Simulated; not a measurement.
This run works on a generated trial structure, not on a known crystal.

Input and command of a plane-wave DFT calculation:

```yaml
crystal:
  lattice:
    - [4.0575841413, 0.0, 0.0]
    - [-2.0287920707, 3.5139709444, 0.0]
    - [0.0, 0.0, 15.4112818199]
  atoms:
    - { symbol: Sc, position: [0.0, 0.0, 0.1522679223] }
    - { symbol: Sc, position: [0.0, 0.0, 0.6522679223] }
    - { symbol: Sc, position: [0.0, 0.0, 0.3477320777] }
    - { symbol: Sc, position: [0.0, 0.0, 0.8477320777] }
    - { symbol: Si, position: [0.6666666667, 0.3333333333, 0.75] }
    - { symbol: Si, position: [0.3333333333, 0.6666666667, 0.25] }
    - { symbol: S, position: [0.0, 0.0, 0.0] }
    - { symbol: S, position: [0.0, 0.0, 0.5] }
basis:
  ecutwfc: 420
kpoints:
  mp_grid: { grid: [12, 12, 4] }
hamiltonian:
  xc: pbe
scf:
  occupations: { method: gaussian, width: 0.01 }
output:
  forces: true
  stress: true
  eigenvalues: true
relax:
  adjacent_minimum: "off"
  f_tol: 0.01
  max_steps: 80
  cell: { stress_tol: 0.05 }
```

```bash
dft run input.yaml --threads 1 --pin off --max-ram 2560MiB --backend cpu --events-out ev --progress --plain --runs-dir out
```

Processor: AMD EPYC (Zen 3), 1 thread, on a host shared with other jobs.

Estimate time, memory and problem size.

About 4.5 min, peak memory 0.73 GiB. It solves 40 bands at 57 k points (after reduction by symmetry) with about 4311 plane waves (on the last cell), in 30 SCF iterations over 4 ionic steps.
